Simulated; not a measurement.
Level of theory: DFT PBE, scalar-relativistic, plane waves, PAW. Settings: cutoff 420 eV, Γ-centred meshes spaced at most about 0.3 Å⁻¹ (2π included), Gaussian smearing. No spin polarisation.

Each guess is relaxed in cell and atoms at zero pressure, on a coarse mesh first where it starts far from rest and then on a converged one. The steps can't lower the symmetry of the start, but it can rise. Energies are static (0 K, no zero-point motion).

Two unrelaxed guesses for Cd3TeSe2:

A.

```
Cd Te Se
1.0
     4.25202    0.00000    0.00000
    -2.12601    3.68235    0.00000
     0.00000    0.00000   10.41527
Cd Te Se
3 1 2
Direct
  0.00000 0.00000 0.00000
  0.66667 0.33333 0.33333
  0.33333 0.66667 0.66667
  0.00000 0.00000 0.75000
  0.66667 0.33333 0.08333
  0.33333 0.66667 0.41667
```

B.

```
Cd Te Se
1.0
    -2.12601    2.12601    9.01989
     2.12601   -2.12601    9.01989
     2.12601    2.12601   -9.01989
Cd Te Se
3 1 2
Direct
  0.83333 0.83333 0.00000
  0.50000 0.50000 0.00000
  0.16667 0.16667 0.00000
  0.75000 0.25000 0.50000
  0.41667 0.91667 0.50000
  0.08333 0.58333 0.50000
```

Question: Where do they end, and which end is lower?

Answer: B ends lower, by 4 meV/atom. A: P3m1 at 27.2 Å³/atom → P3m1 at 31.8 Å³/atom; B: I-4m2 at 27.2 Å³/atom → I-4m2 at 31.8 Å³/atom. Counting Se or Te atoms around Cd (for each partner element, those within 1.25 times its shortest distance or 1.15 times the sum of covalent radii, where it is the nearest in units of that sum or under 1.3), the end of A and the end of B both have Cd 4. End of A. Conventional cell: a = 4.482 Å, c = 10.980 Å. Around Cd on its first site lie 4 Se at 2.69–2.72 Å; Te is surrounded by 4 Cd at 2.81–2.86 Å; Se on its first site is surrounded by 4 Cd at 2.69–2.72 Å; 3 more sites not described. End of B. Conventional cell: a = 4.487 Å, c = 18.963 Å. Cd on a site of symmetry 2mm is surrounded by 2 Se at 2.70 Å and 2 Te at 2.83 Å; Te has 4 Cd at 2.83 Å; Se has 4 Cd at 2.70 Å; 1 more site not described.

Ends held by symmetry can be saddle points. These runs have no spin–orbit coupling, which can matter for Te.
